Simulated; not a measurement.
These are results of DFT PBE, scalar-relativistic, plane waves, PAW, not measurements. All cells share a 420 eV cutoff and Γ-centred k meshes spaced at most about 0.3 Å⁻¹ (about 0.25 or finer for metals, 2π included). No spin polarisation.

Temperature and zero-point effects are left out.

Compare these two cells of Nb4Al2F, each relaxed at this level.

1. Space group P-4m2 (No. 115), tetragonal, a = 3.834 Å, c = 7.916 Å. Al is surrounded by 2 F at 2.74 Å, 8 Nb at 2.77–2.80 Å and 1 Nb at 3.19 Å; around Nb on a site of symmetry 2mm lie 2 F at 2.28 Å, 4 Al at 2.80 Å, 1 Al at 3.19 Å and 4 Nb at 3.33 Å; Nb on a site of symmetry -4m2 is surrounded by 4 Nb at 2.71 Å, 4 Al at 2.77 Å and 4 Nb at 3.33 Å; around Nb on a second site of symmetry -4m2 lie 4 Nb at 2.71 Å, 4 Al at 2.77 Å and 4 Nb at 3.33 Å; around F lie 4 Nb at 2.28 Å and 4 Al at 2.74 Å.

2. Space group P2/m (No. 10), monoclinic, a = 4.580 Å, b = 3.570 Å, c = 7.365 Å, β = 105.2°. Around Al on its first site lie 4 Nb at 2.67 Å, 4 Al at 2.90 Å and 2 Nb at 3.01 Å; around Al on its second site lie 8 Nb at 2.84–3.08 Å, 4 Al at 2.90 Å, 2 Al at 3.57 Å and 2 F at 3.68 Å; around Nb on its first site lie 2 F at 2.54 Å, 2 Nb at 2.68 Å, 3 Al at 2.84–3.01 Å, 2 Nb at 3.15 Å, 1 Al at 3.35 Å and 6 Nb at 3.43–3.62 Å; Nb on its second site has 1 F at 2.09 Å, 2 Al at 2.67 Å, 2 Nb at 2.68 Å, 2 Al at 2.99–3.08 Å, 2 Nb at 3.15 Å, 5 Nb at 3.43–3.62 Å and 1 F at 3.56 Å; F is surrounded by 2 Nb at 2.09 Å, 4 Nb at 2.54 Å, 2 Nb at 3.56 Å, 2 F at 3.57 Å and 2 Al at 3.68 Å.

Question: Which is lower in energy, and by how much?

Answer: Cell 2 is lower, by 19 meV/atom. Cell 1 has space group P-4m2 (No. 115), 16.6 Å³/atom and no gap on its mesh; cell 2 has space group P2/m (No. 10), 16.6 Å³/atom and no gap. Counting Al or Nb atoms around F (for each partner element, those within 1.25 times its shortest distance or 1.15 times the sum of covalent radii, where it is the nearest in units of that sum or under 1.3; a plus sign parts groups by distance over the sum of covalent radii), cell 1 has F 4 and cell 2 has F 2+4. Both come from invented guesses. The lowest form computed isn't among them: it has space group Fmmm (No. 69), 16.7 Å³/atom and lies 236 meV/atom below the best shown.

For metals, differences of a few meV/atom aren't resolved. A magnetic state wasn't ruled out in cells without spin, among them P-4m2, P2/m. Cells relaxed within their symmetry can be saddle points. Some candidate types were left out of the draw beforehand, so a known form may be missing.
